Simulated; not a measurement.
La2O3 in 3 trial structures

La2O3 was placed in 3 structures, borrowed from other compounds or built from prototypes, and relaxed with PBEsol and then r2SCAN+rVV10, symmetry kept. Energies are static, from a final single point; gaps are the least over its mesh and special points. Computed values alone, no measurements; non-magnetic cells, some hypothetical.

| start | ends in | volume (Å³/atom) | energy, r2SCAN+rVV10 (meV/atom) | gap, r2SCAN+rVV10 (eV) | shaken (PBEsol) |
| --- | --- | --- | --- | --- | --- |
| Sc2Se3 type (No. 15) | C2/c | 20.00 | 225 | 3.50 | not tested |
| Al2S3 type (No. 9) | Ibam | 18.63 | 61 | 3.19 | not tested |
| A-La2O3 type | P-3m1 | 16.24 | 0 | 4.17 | returns (10 atoms) |

Energies count from the lowest cell; the last column tells what a randomly displaced small cell does when relaxed without symmetry, which tests only the distortions that fit it.

Of the symmetric cells the lowest is the one started from A-La2O3 type, which ends in P-3m1 (No. 164), 61 meV an atom below the next (Al2S3 type (No. 9)). Other structures, not tried here, could lie lower.

The cells in order of energy (the first three):
- A-La2O3 type: P-3m1, 16.24 Å³ an atom. La is surrounded by 7 O at 2.36–2.71 Å; O is surrounded by 6 La at 2.71 Å; O is surrounded by 4 La at 2.36–2.44 Å.
- Al2S3 type (No. 9): Ibam, 18.63 Å³ an atom. La is surrounded by 6 O at 2.42–2.45 Å; O is surrounded by 4 La at 2.42–2.45 Å; O is surrounded by 4 La at 2.43 Å.
- Sc2Se3 type (No. 15): C2/c, 20.00 Å³ an atom. La is surrounded by 6 O at 2.36–2.55 Å; La is surrounded by 4 O at 2.35–2.39 Å; O is surrounded by 4 La at 2.35–2.55 Å; O is surrounded by 2 La at 2.36 Å.

The lowest symmetric cell:
```
CELL_PARAMETERS angstrom
3.92933 0.00000 0.00000
-1.96467 3.40290 0.00000
0.00000 0.00000 6.07224
ATOMIC_POSITIONS crystal
La 0.33333 0.66667 0.24508
La 0.66667 0.33333 0.75492
O 0.00000 0.00000 0.00000
O 0.33333 0.66667 0.64673
O 0.66667 0.33333 0.35327
```

The runs are scalar-relativistic, without spin-orbit coupling.

Wall-clock times with 5 to 10 atoms in the input: r2SCAN+rVV10 single point (3 runs), 24 to 82 s each; r2SCAN+rVV10 relaxation (3 runs), 80 s to 3.5 min each; PBEsol relaxation (4 runs), 27 s to 4.9 min each. They ran on 2 to 4 threads of Arm Neoverse N1 or Arm Neoverse V1. Launch command of the longest: `dft run input.yaml --threads 4 --pin off --max-ram 4608MiB --backend cpu --events-out ev --progress --plain --runs-dir out`. This isn't a like-for-like benchmark. The hosts were shared, so the times are rough. The program was a development build.
